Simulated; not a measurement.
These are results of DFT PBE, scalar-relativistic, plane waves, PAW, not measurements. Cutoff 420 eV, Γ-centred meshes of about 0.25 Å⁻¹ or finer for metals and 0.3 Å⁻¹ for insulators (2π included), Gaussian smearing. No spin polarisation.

All energies are static (0 K, no zero-point motion).

Two forms of Al2SiF2 were relaxed alike.

1.

```
Al Si F
1.0
     2.50575   -6.46744    0.00000
     2.50575    6.46744    0.00000
     0.00000    0.00000    4.97915
Al Si F
4 2 4
Direct
  0.00000 0.00000 0.50000
  0.00000 0.00000 0.00000
  0.20309 0.79691 0.25000
  0.79691 0.20309 0.75000
  0.50000 0.50000 0.50000
  0.50000 0.50000 0.00000
  0.50000 0.00000 0.50000
  0.50000 0.00000 0.00000
  0.00000 0.50000 0.50000
  0.00000 0.50000 0.00000
```

2.

```
Al Si F
1.0
     1.48033    0.85467    9.73046
    -1.48033    0.85467    9.73046
     0.00000   -1.70934    9.73046
Al Si F
2 1 2
Direct
  0.40084 0.40084 0.40084
  0.59916 0.59916 0.59916
  0.00000 0.00000 0.00000
  0.77616 0.77616 0.77616
  0.22384 0.22384 0.22384
```

Task: Which would you expect to be lower, and how large is the difference?

Result: Cell 1 is lower, by 65 meV/atom. Cell 1 has space group Cmcm (No. 63), 16.1 Å³/atom and no gap on its mesh; cell 2 has space group R-3m (No. 166), 14.8 Å³/atom and no gap. The shortest distance is 1.87 Å (Al–F) in cell 1 and 2.10 Å (Al–F) in cell 2. Cell 1 holds Si–Si chains (shortest 2.49 Å); in cell 2 the shortest Si–Si distance is 2.96 Å. In cell 1, Al on a site of symmetry 2/m is surrounded by 2 Al at 2.49 Å, 2 Si at 2.51 Å and 2 Al at 2.91 Å; Si is surrounded by 2 Si at 2.49 Å and 2 Al at 2.51 Å; F has 2 Al at 1.87 Å; 1 more site not described. In cell 2, around Al lie 3 F at 2.10 Å and 3 Si at 2.61 Å; Si is surrounded by 6 Al at 2.61 Å and 6 Si at 2.96 Å; F has 3 Al at 2.10 Å. Both come from trial cells of a structure search, whose lowest cell (C2/m, 15.9 Å³/atom) lies 136 meV/atom below the lower of the two.

Weakly bound directions are ill-defined at this level, which has no dispersion term (R-3m), and this can change margins and order among such cells. Trial moments fell under 0.15 μB along the way in Cmcm and R-3m; another start might hold them. Cells relaxed within their symmetry can be saddle points. Some structure types and database cells were kept out of the candidates from the start, so a known form may be missing.

Wall-clock times with 5 to 10 atoms in the input, where recorded: PBE single point (4 runs), 19 to 90 s each on one thread; PBE cell relaxation (3 runs), 37 s to 9.1 min each on 1 to 4 threads. They ran on Intel Xeon at 2.5 GHz (Skylake/Cascade Lake). Launch command of the longest: `dft run input.yaml --threads 1 --pin off --max-ram 2560MiB --backend cpu --events-out ev --progress --plain --runs-dir out`. This isn't a like-for-like benchmark. The hosts were shared with other jobs. The program was a development build.
